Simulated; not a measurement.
## ThSi₂ in the AlB2-type structure

Computed with an electronic-structure code (plane waves, PAW, 420 eV cutoff): PBE with spin–orbit coupling, two-component spinors, Γ-centred 10×10×8 mesh, 0.05 eV Gaussian smearing. The datasets are the program's generated set soft_2.

```xyz
3
Lattice="4.1262 0.0000 0.0000 -2.0631 3.5734 0.0000 0.0000 0.0000 4.1532" Properties=species:S:1:pos:R:3 pbc="T T T"
Th    0.0000    0.0000    0.0000
Si    0.0000    2.3823    2.0766
Si    2.0631    1.1911    2.0766
```

The start was a prototype's sites filled with these elements; the Crystallography Open Database holds the compound in this structure.

The run above is the reference. The same cell was run again with other input settings; several of them aren't fit for production, so the rows show the settings' effect and aren't properties of the material.

```tsv
keys changed	outcome	ΔE (meV/atom)	P (GPa)	gap on the mesh (eV)	cell moment (μB)	largest force component (eV/Å)	SCF iterations	rough core-seconds	new warnings
none (reference)	converged	0.0	0.0	metal	0.00 (no moment typed)	0.000	–	–	–
basis.ecutrho_ratio: 4 → 6; scf.mixing.algorithm: "msr1"; scf.mixing.beta: 0.3	converged	0.0	0.0	metal	0.00 (no moment typed)	0.000	7	24	–
scf.algorithm: "direct_min"; basis.ecutrho_ratio: 4 → 9	converged	0.0	0.0	metal	0.00 (no moment typed)	0.000	7	150	–
```

These changes also left energy (to 0.1 meV/atom), pressure, gap, moment and forces as in the reference: scf.algorithm: "direct_min" | scf.occupations.method: "gaussian" → "fermi_dirac"; scf.occupations.width: 0.05 → 0.025; scf.n_extra_bands: 8 | scf.initial_density.chi_scale: 0.3 | scf.lower_state_search: "standard".

ΔE is the energy with the smearing extrapolated to zero. It is left out where the change alters the Hamiltonian or the spin treatment. The varied runs start from atomic densities (corrected by the program's trained start where that serves), with the default search for lower states unless a row changes it.

(1) What happens with these changes: hamiltonian.xc: "pbe" → "rpbe"; basis.ecutrho_ratio: 4 → 6?

Answer:

(1) outcome converged, P (GPa) 1.7, gap on the mesh (eV) metal, cell moment (μB) 0.00 (no moment typed), largest force component (eV/Å) 0.000, SCF iterations 7, rough core-seconds 40.

Changing scf.algorithm only steers the path to self-consistency, so the energy stays within 0.5 meV/atom.

Changing scf.initial_density.chi_scale only steers the path to self-consistency, so the energy stays within 0.5 meV/atom.

Hardware used for the timed runs behind this: 4 threads of Arm Neoverse V2. The hosts were shared with other jobs. The program was a development build.
